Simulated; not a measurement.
**Polymorphs of Li4GeN2**

All numbers below come from DFT PBE, scalar-relativistic, plane waves, PAW. All cells share a 420 eV cutoff and Γ-centred k meshes spaced at most about 0.3 Å⁻¹ (about 0.25 or finer for metals, 2π included). No spin polarisation.

Formation energies are uncorrected and refer to the elements' standard structures at the same level (N₂ as a molecule).

All energies are static (0 K, no zero-point motion). Only the structures computed here compete, so a lower one can exist. For metals, differences of a few meV/atom aren't resolved. Kohn–Sham gaps at this level usually fall short of measured ones.

Invented guesses were relaxed alike, and ends that match in structure were merged. ΔE counts from the first row. Coordination counts Ge or Li atoms around N (for each partner element, those within 1.25 times its shortest distance or 1.15 times the sum of covalent radii, where it is the nearest in units of that sum or under 1.3; a plus sign parts groups by distance over the sum of covalent radii).

```
#                         reached from  type and space group  atoms  Å³/atom  coordination  ΔE (meV/atom)  gap on mesh (eV)
1                    TiCr2S4 type (Cm)            Cm (No. 8)      7     11.9           N 7              0              1.19
2  a cell proposed by chemical analogy         Imm2 (No. 44)      7     11.9         N 6+1              6              0.00
3  a cell proposed by chemical analogy         Imm2 (No. 44)      7     14.9           N 5             47              1.06
4                  K4CdAs2 type (R-3m)        R-3m (No. 166)      7     10.3           N 8             83              0.00
5  a cell proposed by chemical analogy         Immm (No. 71)      7     12.8           N 7            131              0.00
6                  Ti2FeS4 type (C2/m)         C2/m (No. 12)      7     12.6           N 7            160              0.00
```

The first two are tied within the noise. The first: Space group Cm (No. 8), monoclinic, a = 10.543 Å, b = 3.232 Å, c = 5.389 Å, β = 114.5°. Around Li on its first site lie 3 N at 2.02–2.06 Å and 3 Li at 2.28–2.38 Å; Li on its second site has 3 N at 2.01–2.02 Å, 1 Li at 2.38 Å, 2 Ge at 2.58 Å and 4 Li at 2.62–2.71 Å; Li on its third site has 3 N at 2.09–2.18 Å, 2 Li at 2.28 Å, 1 Li at 2.43 Å, 1 Ge at 2.56 Å and 2 Li at 2.71 Å; Ge has 1 N at 1.93 Å, 2 N at 2.10 Å and 7 Li at 2.56–2.74 Å; N on its first site is surrounded by 5 Li at 1.99–2.09 Å and 2 Ge at 2.10 Å; 2 more sites not described. Its energy over the elements is −0.356 eV/atom. A negative formation energy is needed for stability but isn't enough: competing phases decide. An observed structure of this formula, if there is one, may be missing.

```
CELL_PARAMETERS angstrom
5.27169 -1.61577 0.00000
5.27169 1.61577 0.00000
-2.23364 0.00000 4.90444
ATOMIC_POSITIONS crystal
Li 0.14637 0.14637 0.36449
Li 0.00550 0.00550 0.61453
Li 0.54748 0.54748 0.04483
Li 0.36570 0.36570 0.21188
Ge 0.71473 0.71473 0.81117
N 0.16028 0.16028 0.99488
N 0.55994 0.55994 0.45821
```

The second: Space group Imm2 (No. 44), orthorhombic, a = 3.386 Å, b = 10.014 Å, c = 4.909 Å. Li on its first site has 2 N at 2.07 Å, 3 Li at 2.33–2.36 Å and 1 N at 2.36 Å; around Li on its second site lie 1 N at 1.95 Å, 2 N at 2.06 Å, 3 Li at 2.33–2.36 Å and 2 Ge at 2.62 Å; Ge has 2 N at 1.86 Å and 4 Li at 2.62 Å; around N lie 1 Ge at 1.86 Å, 1 Li at 1.95 Å, 4 Li at 2.06–2.07 Å and 1 Li at 2.36 Å. Counting Ge or Li atoms around N, the first has N 7 and the second has N 6+1. Cells relaxed within their symmetry can be saddle points.

```
Li Ge N
1.0
    -1.69324    5.00693    2.45432
     1.69324   -5.00693    2.45432
     1.69324    5.00693   -2.45432
Li Ge N
4 1 2
Direct
  0.37369 0.73187 0.64181
  0.96342 0.26442 0.69900
  0.09006 0.73187 0.35819
  0.56542 0.26442 0.30100
  0.80122 0.80122 0.00000
  0.15131 0.99110 0.16021
  0.83089 0.99110 0.83979
```
